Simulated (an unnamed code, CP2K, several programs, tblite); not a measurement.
Energy against volume for an ordered 8-atom cell of InGaP2 on the zincblende lattice (P-4m2), at fixed shape and fractional coordinates, computed by several methods (PBE and r2SCAN, where shown, with plane waves in the unnamed code); the cell shown is that of r2SCAN. With free coordinates or axes held, a curve is too stiff, and on another method's shape its minimum isn't the method's own volume. Space group P-4m2 (No. 115), tetragonal; conventional cell a = 4.005 Å, c = 11.425 Å, 22.91 Å³ an atom. Around Ga lie 4 P at 2.39–2.40 Å; around P lie 4 Ga at 2.40 Å; around P lie 2 Ga at 2.39 Å and 2 In at 2.53 Å; around In lie 4 P at 2.53 Å; around P lie 4 In at 2.53 Å. Computed, not measured; no magnetism was allowed, and whether the structure is a known phase isn't checked. Energies count from each curve's lowest point; fits are third-order Birch-Murnaghan.

```cif
data_structure
_symmetry_space_group_name_H-M 'P-4m2'
_symmetry_Int_Tables_number 115
_cell_length_a 4.0052
_cell_length_b 4.0052
_cell_length_c 11.4248
_cell_angle_alpha 90.000
_cell_angle_beta 90.000
_cell_angle_gamma 90.000
_cell_volume 183.28
loop_
_atom_site_label
_atom_site_type_symbol
_atom_site_symmetry_multiplicity
_atom_site_Wyckoff_symbol
_atom_site_fract_x
_atom_site_fract_y
_atom_site_fract_z
_atom_site_occupancy
Ga1 Ga 2 g 0.50000 0.00000 0.88466 1
P1 P 1 b 0.50000 0.50000 0.00000 1
P2 P 2 e 0.00000 0.00000 0.22953 1
In1 In 2 g 0.50000 0.00000 0.36533 1
P3 P 1 c 0.50000 0.50000 0.50000 1
```

light PBE (260 eV, its own mesh), on the shape of the cell shown:
```
V (Å³/atom)  E (meV/atom)
     21.077        102.69
     21.993         43.65
     22.910          6.62
     23.826          0.00
     24.742          5.84
     25.659         20.20
```
The points scatter about a smooth fit, as a low cutoff and a light mesh can make them, so no fit is quoted.

PBE/DZVP (CP2K), on the shape of the cell shown:
```
V (Å³/atom)  E (meV/atom)
     20.160        148.44
     21.535         48.07
     22.910          3.79
     24.284          0.00
     25.659         26.19
```
V₀ = 23.73 Å³ an atom and B₀ = 67 GPa.

GFN2-xTB (tblite), on the shape of the cell shown, as a cluster of 72 atoms at the zone centre:
```tsv
V (Å³/atom)	E (meV/atom)
20.160	217.33
21.535	96.19
22.910	30.48
24.284	3.68
25.659	0.00
```
The lowest point is an end point, so the minimum isn't bracketed.

r2SCAN, on the shape of its own relaxed cell:

| V (Å³/atom) | E (meV/atom) |
| --- | --- |
| 21.535 | 22.10 |
| 22.222 | 5.20 |
| 22.910 | 0.00 |
| 23.597 | 4.74 |
| 24.284 | 17.90 |

V₀ = 22.91 Å³ an atom and B₀ = 77 GPa.

PBE, on the shape of its own relaxed cell:
```
V (Å³/atom)  E (meV/atom)
     22.147         20.00
     22.854          4.71
     23.560          0.00
     24.267          4.22
     24.974         15.97
```
V₀ = 23.56 Å³ an atom and B₀ = 67 GPa.

Wall times, where recorded: PBE single point in the unnamed code (11 runs, 8 atoms), 0.88 to 8.6 s each on 2 threads; r2SCAN single point in the unnamed code (5 runs, 8 atoms), 12 to 13 s each on 2 threads. They ran on Arm Neoverse V2. The times give a sense of scale, and aren't a controlled comparison. The hosts were shared, and the unnamed code was a development build.
